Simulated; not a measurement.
SrFe$_{2}$P$_{2}$: settings compared

input.yaml:

```yaml
crystal:
  lattice:
    - [0.0, 4.155741, 0.0]
    - [4.155741, 0.0, 0.0]
    - [2.07787, 2.07787, -4.761807]
  atoms:
    - { symbol: P, position: [0.386, 0.386, 0.228] }
    - { symbol: P, position: [0.614, 0.614, 0.772] }
    - { symbol: Fe, position: [0.75, 0.25, 0.5] }
    - { symbol: Fe, position: [0.25, 0.75, 0.5] }
    - { symbol: Sr, position: [0.0, 0.0, 0.0] }
  symmetry: { tolerance: 0.0003 }
kpoints:
  mp_grid: { grid: [5, 5, 5], shift: [0, 0, 0] }
magnetization:
  spin_polarized: false
scf:
  occupations: { method: fermi_dirac, width: 0.0338 }
hamiltonian:
  pseudopotentials: { kind: paw }
  xc: pbe
basis:
  ecutwfc: 420
output:
  forces: true
  stress: true
  eigenvalues: true
```

Launch command:

```bash
dft run input.yaml --threads 1 --pin off --max-ram 2560MiB --backend cpu --events-out ev --progress --plain --runs-dir out
```

Origin of the cell: a known structure type with other elements, at an estimated volume, so it need not be a known compound.

Output of this run (shortened):

```
Pseudopotentials: kind: paw
Pseudopotential: P, paw, valence charge 5, recommended cutoff 420 eV (normal), P.paw
Pseudopotential: Fe, paw, valence charge 16, recommended cutoff 420 eV (normal), Fe.paw
Pseudopotential: Sr, paw, valence charge 10, recommended cutoff 420 eV (normal), Sr.paw
Functional definition: PBE
  exchange = pbe_x(kappa = kappa, mu = beta*pi^2/3)
  correlation = pbe_c(beta = beta)
Crystal: 5 atoms, lattice volume = 82.237 Å³
Basis set: ecut = 420 eV, 1635 PW (Γ), exchange–correlation on 60×60×80 points (8 copies of the dense FFT grid, shifted against one another)
Bands: 32, of which v1, the nominal top of the filled ones, is band 26 counted from 1 (25 counted from 0)
Symmetry: 16 space group operations
Space group: I4/mmm (ITA 139), of the structure as read, at distance tolerance 1.3e-3 Å
[… 7 lines left out …]
Initial density: superposition of atomic densities (neutral atoms: chi_scale 0, normalization atom), corrected by the library's trained network
Functional: x = pbe(κ = 0.804, μ = 0.219515), c = pbe(β = 0.066725)
SCF iter   1: F=—  HF=-14018.727190 eV  Δρ=3.13e-3  dr2=4.57e-3
SCF iter   2: F=—  HF=-14018.730172 eV  Δρ=2.07e-3  dr2=2.13e-3  defer=3
SCF iter   3: F=—  HF=-14018.730021 eV  Δρ=7.29e-4  dr2=4.82e-4  defer=3
SCF iter   4: F=—  HF=-14018.729971 eV  Δρ=2.77e-4  dr2=1.02e-4  defer=3
SCF iter   5: F=—  HF=-14018.729964 eV  Δρ=2.72e-4  dr2=5.92e-5  defer=3
SCF iter   6: F=—  HF=-14018.729947 eV  Δρ=9.68e-5  dr2=7.65e-6  defer=3
SCF iter   7: F=—  HF=-14018.729946 eV  Δρ=3.51e-5  dr2=2.20e-6  defer=3
SCF iter   8: F=—  HF=-14018.729945 eV  Δρ=8.89e-6  dr2=1.40e-7  defer=3
SCF iter   9: F=-14018.729945 eV  HF=-14018.729945 eV  Δρ=7.36e-6  dr2=6.93e-8
SCF 1 converged in 9 iterations: F = -14018.729945 eV  dr2 = 6.93e-8
SCF converged after 9 iterations
Free energy (F): -14018.729945 eV
Harris-Foulkes:  -14018.729945 eV  (|F-HF|=6.46e-8)
Internal energy: -14018.709979 eV  (E = F + TS)
E sigma→0 (E₀):  -14018.719962 eV
Entropy (-TS):   -0.019967 eV (-3.993 meV/atom)
Fermi energy:    12.345298 eV
--- Per-component energies (eV) ---
  E_band       = -599.530967
  E_kinetic    = 1093.530176
  E_local      = -6676.547938  (includes V_loc(G=0)·N_el)
  E_nonlocal   = 705.416039
  E_hartree    = 2760.904131
  E_xc         = -533.351717
  E_vxc        = -589.040002  (∫ρ·V_xc dr)
  E_paw        = -6566.003939  (= ΣΔE_a)
  E_vpaw       = -654.675966  (= ΣTr[D̂ρ^β])
  E_aug_tail   = 0.001604  (compensation charges beyond the density's cutoff)
  E_ewald      = -4802.658333
  E_smearing   = -0.019967  (= −TS)
  Σ components = -14018.729945   (vs F -14018.729945, Δ=0.00e0)
--- Forces (eV/Å), atoms counted from 1 ---
  atom   1  P     -0.000000    -0.000000    -4.049345
  atom   2  P      0.000000     0.000000     4.049345
  atom   3  Fe     0.000000    -0.000000     0.000000
  atom   4  Fe     0.000000     0.000000    -0.000000
  atom   5  Sr     0.000000     0.000000     0.000000
  max |Σ_I F_I| component: 6.94e-18 eV/Å
--- Stress (GPa, compression-positive) ---
      -15.646705       0.000000       0.000001
        0.000000     -15.646705       0.000001
        0.000001       0.000001      -2.847044
  P = ⅓ Tr σ = -11.3802 GPa (-113.802 kbar)
```

The same input was run again with these changes:

1. `hamiltonian.dispersion` default → d3bjatm
2. `scf.occupations.method` fermi_dirac → cold; `scf.occupations.width` 0.0338 → 0.001
3. `scf.n_extra_bands` default → 16; `hamiltonian.xc` pbe → lda; `kpoints.mp_grid.grid` [5, 5, 5] → [2, 2, 2]
4. `magnetization` { spin_polarized: false } → { spin_polarized: true, initial_magnetization: 15 }; `scf.max_iter` default → 50; typed moments: none

| run | end | SCF iterations | P (GPa) | max force component (eV/Å) | moment (μB) | ΔE(σ→0) (meV/atom) |
| --- | --- | --- | --- | --- | --- | --- |
| base | converged | 9 | -11.38 | 4.049 | – | 0 |
| 1 | converged | 9 | -14.70 | 4.059 | – | – |
| 2 | converged | 8 | -11.45 | 4.042 | – | 0.76 |
| 3 | converged | 7 | -20.10 | 4.041 | – | – |
| 4 | converged | 14 | -3.09 | 2.319 | 4.71 | -54.67 |

Energies are compared only where functional, datasets, charge and starting cell are the same.


Caveats of the base run: no spin polarisation, so a magnetic state may lie lower; the k mesh is coarse if the cell is a metal.

Run 4: one start, so the magnetic state may not be the lowest.

The base run took 1.7 s on 1 thread of Intel(R) Xeon(R) 6975P-C (Granite Rapids) (shared host), peak memory 0.4 GiB, from the program's own first density.
